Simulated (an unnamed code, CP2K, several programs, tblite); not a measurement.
Energy against volume for Ga2PN, ordered on the wurtzite lattice (P3m1) with 4 atoms a cell, at fixed shape and fractional coordinates, computed by several methods (PBE and r2SCAN, where shown, with plane waves in the unnamed code); the cell shown is that of r2SCAN. With free coordinates or axes held, a curve is too stiff, and on another method's shape its minimum isn't the method's own volume. The symmetry is P3m1 (No. 156, trigonal); a = 3.514 Å, c = 5.837 Å in the conventional setting, 15.60 Å³ an atom. N is surrounded by 4 Ga at 1.96–2.10 Å; P is surrounded by 4 Ga at 2.25–2.35 Å; Ga is surrounded by 1 N at 1.96 Å and 3 P at 2.25 Å; Ga is surrounded by 3 N at 2.10 Å and 1 P at 2.35 Å. No spin polarisation. The prototype was imposed, so other structures may be more stable. Energies count from each curve's lowest point; fits are third-order Birch-Murnaghan.

```cif
data_structure
_symmetry_space_group_name_H-M 'P3m1'
_symmetry_Int_Tables_number 156
_cell_length_a 3.5136
_cell_length_b 3.5136
_cell_length_c 5.8369
_cell_angle_alpha 90.000
_cell_angle_beta 90.000
_cell_angle_gamma 120.000
_cell_volume 62.41
loop_
_atom_site_label
_atom_site_type_symbol
_atom_site_symmetry_multiplicity
_atom_site_Wyckoff_symbol
_atom_site_fract_x
_atom_site_fract_y
_atom_site_fract_z
_atom_site_occupancy
N1 N 1 c 0.66667 0.33333 0.99846 1
P1 P 1 b 0.33333 0.66667 0.49583 1
Ga1 Ga 1 c 0.66667 0.33333 0.66322 1
Ga2 Ga 1 b 0.33333 0.66667 0.09248 1
```

Problem. PBE, on the shape of its own relaxed cell, gives
```tsv
V (Å³/atom)	E (meV/atom)
15.158	21.98
15.642	5.30
16.125	0.00
16.609	4.39
17.093	16.90
```
What equilibrium volume and bulk modulus follow?

Solution. V₀ = 16.13 Å³ an atom and B₀ = 106 GPa.

PBE/DZVP (CP2K), on the shape of the cell shown:

| V (Å³/atom) | E (meV/atom) |
| --- | --- |
| 13.729 | 181.73 |
| 14.665 | 67.37 |
| 15.601 | 12.67 |
| 16.538 | 0.00 |
| 17.474 | 23.26 |

The points scatter about the fit by more than 0.3 meV an atom, so no fit is quoted.

light PBE (260 eV and a coarse mesh), on the shape of the cell shown:

| V (Å³/atom) | E (meV/atom) |
| --- | --- |
| 14.353 | 102.07 |
| 14.977 | 34.32 |
| 15.601 | 5.36 |
| 16.226 | 0.00 |
| 16.850 | 6.44 |
| 17.474 | 41.63 |

The points scatter about the fit by more than 0.3 meV an atom, since at so low a cutoff the number of plane waves jumps with the volume, so no fit is quoted.

Problem. GFN2-xTB (tblite), on the shape of the cell shown, as a cluster of 72 atoms at the zone centre, gives
```
V (Å³/atom)  E (meV/atom)
     13.729        200.20
     14.665         85.47
     15.601         23.87
     16.538          0.00
     17.474          2.23
```
What equilibrium volume and bulk modulus follow?

Solution. V₀ = 16.90 Å³ an atom and B₀ = 71 GPa.

r2SCAN, on the shape of its own relaxed cell:
```
V (Å³/atom)  E (meV/atom)
     14.665         23.94
     15.133          5.72
     15.601          0.00
     16.070          4.93
     16.538         18.93
```
V₀ = 15.61 Å³ an atom and B₀ = 121 GPa.

Wall times, where recorded: PBE single point in the unnamed code (11 runs, 4 atoms), 0.29 to 1 s each on 2 threads; r2SCAN single point in the unnamed code (5 runs, 4 atoms), 2.2 to 2.5 s each on 2 threads. They ran on AMD EPYC 9R45 (Zen 5). The times give a sense of scale. The hosts were shared, so the times are rough. The unnamed code was a development build.
